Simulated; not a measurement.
# LaBi₂BrO₄: input and output

input.yaml

```yaml
crystal:
  lattice:
    - [3.919995, 0.0, 0.0]
    - [0.0, 3.919995, 0.0]
    - [0.0, 0.0, 9.251252]
  atoms:
    - { symbol: La, position: [0.0, 0.0, 0.0] }
    - { symbol: O, position: [0.5, 0.0, 0.846] }
    - { symbol: O, position: [0.0, 0.5, 0.846] }
    - { symbol: O, position: [0.5, 0.0, 0.154] }
    - { symbol: O, position: [0.0, 0.5, 0.154] }
    - { symbol: Br, position: [0.0, 0.0, 0.5] }
    - { symbol: Bi, position: [0.5, 0.5, 0.7271] }
    - { symbol: Bi, position: [0.5, 0.5, 0.2729] }
  symmetry: { tolerance: 0.0003 }
kpoints:
  mp_grid: { grid: [7, 7, 3], shift: [0, 0, 0] }
  band_path:
    path:
      - [0.0, 0.0, 0.0]
      - [0.0, 0.5, 0.0]
      - [0.5, 0.5, 0.0]
      - [0.0, 0.0, 0.0]
      - [0.0, 0.0, 0.5]
      - [0.0, 0.5, 0.5]
      - [0.5, 0.5, 0.5]
      - [0.0, 0.0, 0.5]
      - [0.0, 0.5, 0.0]
      - [0.0, 0.5, 0.5]
      - [0.5, 0.5, 0.0]
    npoints: 6
magnetization:
  spin_polarized: false
scf:
  occupations: { method: fermi_dirac, width: 0.0157 }
  lower_state_search: "off"
  max_iter: 200
hamiltonian:
  pseudopotentials: { kind: paw }
  xc: pbe
basis:
  ecutwfc: 420
  fft_grid_basis: typed
output:
  forces: true
  stress: true
  eigenvalues: true
  bader: true
  populations: true
  elf: true
  write_potential: true
  volumetric_format: npy
  dos:
    e_range: [-12, 8]
    de: 0.05
    projected: { site_lists: { Bi: [Bi], Br: [Br], La: [La], O: [O] } }
checkpoint:
  read: saved_state
```

The saved state is an earlier solution for the same cell, perhaps on another mesh. 

Parts of the output:

```
Free energy (F): -36101.4646 eV
Harris-Foulkes:  -36101.4646 eV  (|F-HF|=1.75e-8)
Internal energy: -36101.4646 eV  (E = F + TS)
E sigma→0 (E₀):  -36101.4646 eV
Fermi energy:    9.6174 eV
--- Per-component energies (eV) ---
  E_band       = -184.9818
  E_kinetic    = 1638.2663
  E_local      = -5660.8522  (includes V_loc(G=0)·N_el)
  E_nonlocal   = 1489.0510
  E_hartree    = 2033.1577
  E_xc         = -1006.6230
  E_vxc        = -922.6642  (∫ρ·V_xc dr)
  E_paw        = -29624.7216  (= ΣΔE_a)
  E_vpaw       = -795.1043  (= ΣTr[D̂ρ^β])
  E_aug_tail   = 0.0088  (compensation charges beyond the density's cutoff)
  E_ewald      = -4969.7516
  E_smearing   =  0.0000  (= −TS)
--- Forces (eV/Å), atoms counted from 1 ---
  atom   1  La     0.0000     0.0000     0.0000
  atom   2  O      0.0000     0.0000    -0.7535
  atom   3  O      0.0000     0.0000    -0.7535
  atom   4  O      0.0000     0.0000     0.7535
  atom   5  O      0.0000     0.0000     0.7535
  atom   6  Br     0.0000     0.0000     0.0000
  atom   7  Bi     0.0000     0.0000    -0.2119
  atom   8  Bi     0.0000     0.0000     0.2119
--- Stress (GPa, compression-positive) ---
        8.1776       0.0000       0.0000
        0.0000       8.1776       0.0000
        0.0000       0.0000       7.7774
  P = ⅓ Tr σ = 8.0442 GPa (80.442 kbar)
--- Löwdin populations: 8 sites ---
  site symbol       q [e]
     0     La     10.2162
     1      O      6.6897
     2      O      6.6897
     3      O      6.6897
     4      O      6.6897
     5     Br      7.4442
     6     Bi     13.6586
     7     Bi     13.6586
  spilling = 0.0037 (of n_electrons = 72.0000)
--- Bader charges: 8 sites ---
  site symbol  charge [e]  shift [e]
     0     La      2.1094     0.0004
     1      O     -1.2388     0.0005
     2      O     -1.2388     0.0005
     3      O     -1.2388     0.0005
     4      O     -1.2388     0.0005
     5     Br     -0.6918     0.0000
     6     Bi      1.7689     0.0007
     7     Bi      1.7688     0.0007
```

Origin: a known structure type with other elements, at an estimated volume, so it need not be a known compound. Caveats: f levels without a U or exact exchange are poorly placed.

Timing: the run behind this (8 atoms in its input) took 53 s (wall time) on one thread (processor not recorded). The program was a development build.
